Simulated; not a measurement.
# Energy, volume and coordination in Te2I3

Method: DFT PBE, scalar-relativistic, plane waves, PAW. All cells share a 420 eV cutoff and Γ-centred k meshes spaced at most about 0.3 Å⁻¹ (about 0.25 or finer for metals, 2π included). No spin polarisation.

Temperature and zero-point effects are left out. Rows are sorted by volume; energies count from the lowest form computed. Coordination counts I atoms around Te (those within 1.25 times the shortest such distance or 1.15 times the sum of covalent radii; the shortest distance is added where it is long for a bond; a slash parts the counts of unlike sites).

| row | form | source | atoms | coordination | V (Å³/atom) | gap on mesh (eV) | ΔE (meV/atom) |
| --- | --- | --- | --- | --- | --- | --- | --- |
| 1 | Pm-3m | invented | 5 | Te 6/12 from 4.2 Å | 43.0 | 0 | ? |
| 2 | R-3m | invented | 5 | Te 3 | 43.4 | 0 | 0 |
| 3 | P4mm | invented | 5 | Te 1 | 43.8 | 0 | 85 |
| 4 | Pn-3m | invented | 10 | Te 6 from 3.3 Å | 45.6 | 0 | 369 |
| 5 | P6/mmm | invented | 5 | Te 6 | 52.6 | 0 | 86 |
| 6 | R32 | invented | 5 | Te 3 | 54.8 | 0 | 254 |

The cell of row 1:

Space group Pm-3m (No. 221). a = 5.992 Å, b = 5.992 Å, c = 5.992 Å, α = 90.00°, β = 90.00°, γ = 90.00°
```
atom  site  symmetry       x       y       z
  Te    1b      m-3m  0.5000  0.5000  0.5000
  Te    1a      m-3m  0.0000  0.0000  0.0000
   I    3d    4/mm.m  0.5000  0.0000  0.0000
```

Problem. Estimate the missing energy, and say where the row ranks.

Solution. 0.36 eV/atom, which puts it above row 6 and below row 4. Counting I atoms around Te, row 1 has Te 6/12 from 4.2 Å and the lowest form (row 2) has Te 3.

An observed structure of this formula, if there is one, may be missing.

For metals, differences of a few meV/atom aren't resolved. Weakly bound directions are ill-defined at this level, which has no dispersion term (P4mm, R32), and this can change margins and order among such cells. Spin–orbit coupling, which can matter for I and Te, is left out. In R-3m, P4mm, P6/mmm, R32, Pm-3m an odd number of electrons in the primitive cell allows no gap without spin; a larger cell or a magnetic state could open one. Cells relaxed within their symmetry can be saddle points. Some types were kept out of the candidates beforehand, so the set may lack a known form.
